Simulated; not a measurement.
This guess for ScBr3 is about to be relaxed.

```yaml
crystal:
  lattice:
    - [4.87285, 0.00000, 0.00000]
    - [-2.43642, 4.22001, 0.00000]
    - [0.00000, 0.00000, 5.37254]
  atoms:
    - { symbol: Sc, position: [0.00000, 0.00000, 0.50000] }
    - { symbol: Br, position: [0.33333, 0.66667, 0.60999] }
    - { symbol: Br, position: [0.66667, 0.33333, 0.39001] }
    - { symbol: Br, position: [0.00000, 0.00000, 0.00000] }
```

Theory: DFT PBE, scalar-relativistic, plane waves, PAW. Cutoff 420 eV, Gaussian smearing, Γ-centred meshes. Cell and atoms relax on a converged mesh. The steps can't lower the symmetry of their start. No spin polarisation.

A guess keeps its type if space group and coordination stay and the shape of the cell changes little (axis ratios within about 15 %, angles within 6°); the volume may change.

Problem. Does it keep its structure type, or change into something else?

Solution. It keeps its type. The symmetry stays P-3m1 (No. 164). The volume per atom grows by 5.6 %, from 27.6 to 29.2 Å³. The shortest distance goes from 2.69 Å (Sc–Br) to 2.67 Å (Sc–Br). The ratio c/a of the conventional cell changes by a factor of 0.96. Counting neighbours within 15 % of an atom's shortest distance, the start has Br 2/6, Sc 8 and the end Br 2/6, Sc 8.

The zero of energy is the elements' standard structures at the same level; no fitted shifts are applied. The references include crystalline Br.

Problem. At what energy does it end?

Solution. −1.374 eV/atom. Whether it is stable depends on the other phases of the system, which aren't compared here.

The last run used a 6×6×6 mesh for its 4-atom cell and Gaussian smearing of 0.02 eV. The reference form of Br is held partly by dispersion forces, which this level lacks. Symmetry constrained the relaxation, so the result can be a saddle point.

In counts of neighbours, a slash parts the counts of unlike sites.

Wall-clock times with 4 atoms in the input, where recorded: PBE single point, 3.2 s; PBE cell relaxation, 34 s. They ran on one thread of Arm Neoverse V1. Launch command: `dft run input.yaml --threads 1 --pin off --max-ram 2048MiB --backend cpu --events-out ev --progress --plain --runs-dir out`. The times give a sense of scale, and aren't a controlled comparison. The hosts were shared, so the times are rough. The program was a development build.
